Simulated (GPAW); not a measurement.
# CuO (P4/nmm) in GPAW: single point with PBE+U

Aim: the single point of CuO with PBE+U.

All numbers are computed with GPAW 26.7.0; they aren't measurements. Logs are shortened: lines on timing, memory, paths and dates and some standing lists are left out, and cuts for length are marked. The log counts tension as positive stress, the text compression.

### 1 Starting point

The structure is tetragonal, space group P4/nmm (No. 129). The conventional cell has a = 3.175 Å, b = 3.175 Å, c = 4.650 Å, α = 90.00°, β = 90.00°, γ = 90.00°. Cu (site symmetry -4m2) has 4 O at 2.02 Å and 4 Cu at 2.25 Å as nearest neighbours. O (site symmetry 4mm) is surrounded by 4 Cu at 2.02 Å.

The cell was built by a generator and needn't be a form met in nature.

### 2 Single point, PBE+U

Contents of run.py:

```python
from ase.dft.bandgap import bandgap
from ase.io import read, write
from ase.units import GPa
from gpaw import GPAW, PW

atoms = read('CuO.cif')

calc = GPAW(mode=PW(550),
            xc='PBE',
            kpts={'size': (7, 7, 5), 'gamma': True},
            occupations={'name': 'fermi-dirac', 'width': 0.05},
            setups={'Cu': ':d,5.3'},
            nbands=33,
            maxiter=120,
            txt='gpaw.txt')
atoms.calc = calc
energy = atoms.get_potential_energy()
forces = atoms.get_forces()
stress = atoms.get_stress()
calc.write('gs.gpw')
write('result.traj', atoms)
print(f'Energy: {energy:.6f} eV')
print('Forces (eV/A):')
print(forces.round(4))
print('Stress (GPa):', (stress / GPa).round(3))
print('Fermi level:', round(calc.get_fermi_level(), 4), 'eV')
print(f'Gap: {bandgap(calc)[0]:.4f} eV, direct: {bandgap(calc, direct=True)[0]:.4f} eV')
```

Contents of CuO.cif:

```cif
data_CuO
_cell_length_a 3.17549550
_cell_length_b 3.17549550
_cell_length_c 4.64953187
_cell_angle_alpha 90.00000000
_cell_angle_beta 90.00000000
_cell_angle_gamma 90.00000000
_space_group_name_H-M_alt 'P1'
_space_group_name_Hall 'P 1'
_space_group_IT_number 1
loop_
_space_group_symop_operation_xyz
'x,y,z'
loop_
_atom_site_label
_atom_site_type_symbol
_atom_site_symmetry_multiplicity
_atom_site_Wyckoff_symbol
_atom_site_fract_x
_atom_site_fract_y
_atom_site_fract_z
_atom_site_occupancy
Cu1 Cu 1 a 0.0000000000 0.0000000000 0.0000000000 1
Cu2 Cu 1 a 0.5000000000 0.5000000000 0.0000000000 1
O1 O 1 a 0.5000000000 0.0000000000 0.2670000000 1
O2 O 1 a 0.0000000000 0.5000000000 0.7330000000 1
```

Potentials or basis: GPAW PAW data sets (gpaw-data 1.2.1), pw.

Command:

```bash
OMP_NUM_THREADS=1 python run.py
```

gpaw.txt:

```text
__  _  _
 | _ |_)|_||  |
 |__||  | ||/\| - 26.7.0

Input parameters:
  mode=PW(ecut=550.0),
  kpts=MonkhorstPack(size=(7, 7, 5), gamma=True),
  maxiter=120,
  nbands=33,
  occupations=Occupations(name='fermi-dirac', width=0.05),
  setups={'Cu': ':d,5.3'},
  xc=XC(name='PBE')

Diagonalizing LCAO Hamiltonian
Converting LCAO to pw mode
   .-------.
  /|       |
 * |       |
 |O|       |
 | |       |
 | |       |
 | .-O-----.
 |/   Cu  /
 Cu------*

Atoms  # Å, Bohr magnetons
|   | symbol |        x |        y |        z |    initial magnetic moments |
|---|--------|----------|----------|----------|-----------------------------|
| 0 |     Cu | 0.000000 | 0.000000 | 0.000000 | ( 0.0000,  0.0000,  0.0000) |
| 1 |     Cu | 1.587748 | 1.587748 | 0.000000 | ( 0.0000,  0.0000,  0.0000) |
| 2 |      O | 1.587748 | 0.000000 | 1.241425 | ( 0.0000,  0.0000,  0.0000) |
| 3 |      O | 0.000000 | 1.587748 | 3.408107 | ( 0.0000,  0.0000,  0.0000) |

Unit cell  # Å
| periodic |        x |        y |        z |  lengths |    angles |
|----------|----------|----------|----------|----------|-----------|
|      yes | 3.175495 | 0.000000 | 0.000000 | 3.175495 | 90.000000 |
|      yes | 0.000000 | 3.175495 | 0.000000 | 3.175495 | 90.000000 |
|      yes | 0.000000 | 0.000000 | 4.649532 | 4.649532 | 90.000000 |

Number of symmetries: 8
Symmetry operations  # r_c * U_cc + t_c -> r_c
|   | kind |            matrix            |
|---|------|------------------------------|
| 0 |  E   |  1, 0, 0,  0, 1, 0,  0, 0, 1 |
| 1 |  σ   |  1, 0, 0,  0,-1, 0,  0, 0, 1 |
| 2 |  C2  |  0, 1, 0,  1, 0, 0,  0, 0,-1 |
| 3 |  S4  |  0, 1, 0, -1, 0, 0,  0, 0,-1 |
| 4 |  S4  |  0,-1, 0,  1, 0, 0,  0, 0,-1 |
| 5 |  C2  |  0,-1, 0, -1, 0, 0,  0, 0,-1 |
| 6 |  σ   | -1, 0, 0,  0, 1, 0,  0, 0, 1 |
| 7 |  C2  | -1, 0, 0,  0,-1, 0,  0, 0, 1 |

BZ-sampling:
  Number of BZ points: 245
  Number of IBZ points: 30

  Monkhorst-Pack size: [7, 7, 5]
  Monkhorst-Pack shift: [0, 0, 0]

K-points  # in reciprocal-cell coordinates
|     |                                coordinates |     weight |
|-----|--------------------------------------------|------------|
|   0 | (  0.00000000,   0.00000000,   0.00000000) | 0.00408163 |
|   1 | (  0.00000000,   0.00000000,   0.20000000) | 0.00816327 |
|   2 | (  0.00000000,   0.00000000,   0.40000000) | 0.00816327 |
|   3 | (  0.14285714,   0.00000000,   0.00000000) | 0.01632653 |
|   4 | (  0.14285714,   0.00000000,   0.20000000) | 0.03265306 |
|   5 | (  0.14285714,   0.00000000,   0.40000000) | 0.03265306 |
|   6 | (  0.14285714,   0.14285714,   0.00000000) | 0.01632653 |
|   7 | (  0.14285714,   0.14285714,   0.20000000) | 0.03265306 |
|   8 | (  0.14285714,   0.14285714,   0.40000000) | 0.03265306 |
|   9 | (  0.28571429,   0.00000000,   0.00000000) | 0.01632653 |
| ... |                                            |            |
|  29 | (  0.42857143,   0.42857143,   0.40000000) | 0.03265306 |

Plane wave coefficients: 1386
Cutoff: 550.0 eV

Spin-components: 1 (collinear spins)
Bands:           33
Projectors:      22
Spin-degeneracy: 2
Datatype:        complex128

Parallelization:
  kpt:    1
  domain: 1
  band:   1

Density:
  Valence electrons: 34.0
  Components: 1
  Grid points: [18 18 27]
  Charge: 0.0  # |e|

Potential:
  Grid points: [18 18 27]

species:
  Cu:
    name:    Copper
    Z:       29.0
    valence: 11
    core:    18
    charge:  0.0  # [|e|]
    Hubbard: {U: 5.3,  # eV
              l: 2,
              scale: True}
    compensation charges:
      type: gauss
      rc: 0.33  # [Å]
      lmax: 2
    cutoffs:
      filter: 2.06  # [Å]
      core: 2.43  # [Å]
    projectors
    | kind |    occ | energy [eV] | rcut [Å] |
    |------|--------|-------------|----------|
    |   4s |  1.000 |      -4.609 |    1.164 |
    |   4p |  0.000 |      -0.698 |    1.164 |
    |   3d | 10.000 |      -5.039 |    1.058 |
    |    s |        |      22.603 |    1.164 |
    |    p |        |      26.513 |    1.164 |
    |    d |        |      22.172 |    1.058 |

    Using partial waves for Cu as LCAO basis

  O:
    name:    Oxygen
    Z:       8.0
    valence: 6
    core:    2
    charge:  0.0  # [|e|]
    compensation charges:
      type: gauss
      rc: 0.21  # [Å]
      lmax: 2
    cutoffs:
      filter: 1.17  # [Å]
      core: 0.83  # [Å]
    projectors
    | kind |    occ | energy [eV] | rcut [Å] |
    |------|--------|-------------|----------|
    |   2s |  2.000 |     -23.961 |    0.688 |
    |   2p |  4.000 |      -9.029 |    0.598 |
    |    s |        |       3.251 |    0.688 |
    |    p |        |      18.182 |    0.598 |
    |    d |        |       0.000 |    0.619 |

    Using partial waves for O as LCAO basis

Reference energy: -94124.608285  # eV

eigensolver:
  PPCG
  Converge bands: occupied
  niter=2

density mixing:
  MSR1-Mixer
  Pratt-step length: 0.05
  Maximum mixing coefficient: 0.75
  Old densities: 10
  SVD Regularization: 0.005
  Good broyden scale: 1.0
  Trust region scale: 1.0
  Backstep threshold: 4.0
  History deletion threshold: 6.0
  Fourier metric: weight=20.0, sigma=0.015

occupation numbers:
  Fermi-Dirac:
    width: 0.0500  # eV

poisson solver:
  ecut: 4400.0  # eV

xc functional:
  name: PBE with 2 nearest neighbor stencil

convergence criteria:
- Maximum [total energy] change in last 3 cyles: 0.0005 eV / valence electron
- Maximum integral of absolute [dens]ity change: 0.0001 electrons / valence electron
- Maximum integral of absolute [eigenst]ate change: 4e-08 eV^2 / valence electron
maximum number of iterations: 120

SCF iterations
|iter     | |      energy | eigst |  dens |
|---------|-|-------------|-------|-------|
|iter:   1| |  -17.878785 | -0.11 |       |
|iter:   2| |  -16.188145 | -2.08 | -0.94 |
|iter:   3| |  -15.091334 | -2.22 | -1.11 |
|iter:   4| |  -15.003254 | -3.30 | -1.54 |
|iter:   5| |  -14.969891 | -3.15 | -1.74 |
|iter:   6| |  -14.966927 | -3.63 | -2.20 |
|iter:   7| |  -14.967135c| -5.37 | -2.97 |
|iter:   8| |  -14.967017c| -5.92 | -3.03 |
|iter:   9| |  -14.967186c| -5.76 | -3.27 |
|iter:  10| |  -14.967182c| -7.02 | -3.80 |
|iter:  11| |  -14.967181c| -7.71c| -4.25c|

Converged in 11 steps
Energy contributions relative to reference atoms: (reference = -94124.608285)

Energy contributions:
  Kinetic:          55.024153
  Coulomb:         -50.824785
  Zero:              0.119482
  External:          0.000000
  Xc:              -19.264156
  Entropy:          -0.043750
  Spinorbit:         0.000000
  ----------------------------
  Free energy:     -14.989056
  Extrapolated:    -14.967181

dipole moment: (-15.707552, -15.707552, -19.735794)  # |e|*Ang

Fermi level: 3.173
Eigenvalues  # (at kpt = [0.000, 0.000, 0.000])
| band index |      eig [eV] | occ [0-2] |
|------------|---------------|-----------|
|          0 |       -14.870 |     2.000 |
|        ... |               |           |
|          8 |        -0.302 |     2.000 |
|          9 |         0.649 |     2.000 |
|         10 |         1.058 |     2.000 |
|         11 |         1.166 |     2.000 |
|         12 |         2.024 |     2.000 |
|         13 |         2.024 |     2.000 |
[... 8 lines left out ...]
|         22 |        15.874 |     0.000 |
|         23 |        16.033 |     0.000 |
|        ... |               |           |
|         32 |        27.136 |     0.000 |

No gap
No difference between direct/indirect transitions

Forces  # eV/Ang
|       x |       y |        z |
|---------|---------|----------|
| 0.00000 | 0.00000 |  0.00000 |  # Cu   0
| 0.00000 | 0.00000 |  0.00000 |  # Cu   1
| 0.00000 | 0.00000 | -0.72829 |  # O    2
| 0.00000 | 0.00000 |  0.72829 |  # O    3

Stress tensor  # eV/Ang^3
|         x |         y |        z |
|-----------|-----------|----------|
| -0.130789 |  0.000000 | 0.000000 |
|  0.000000 | -0.130789 | 0.000000 |
|  0.000000 |  0.000000 | 0.092625 |

# Writing to gs.gpw (mode='')
```

It took 52 s on 1 thread of Intel Xeon Platinum 8259CL at 2.50GHz (Skylake/Cascade Lake), shared host; peak memory 0.17 GiB.

These settings aren't checked as converged: the numbers below hold their error.

What came out:

| Property | Result |
| --- | --- |
| Free energy | -14.9891 eV |
| Pressure | 9.0 GPa |
| Largest force | 0.728 eV/Å |
| Band gap on the k mesh | none (metal or under the smearing width) |

Caveat: with this Cu data set, volumes or pressures lay over 1.5 % or 2 GPa off other programs in two to four cells of ten; the cutoff is short for stress and forces, so pressures can be off by a GPa or more; the run has no spin polarisation; U without spin polarisation on a metal has little footing.
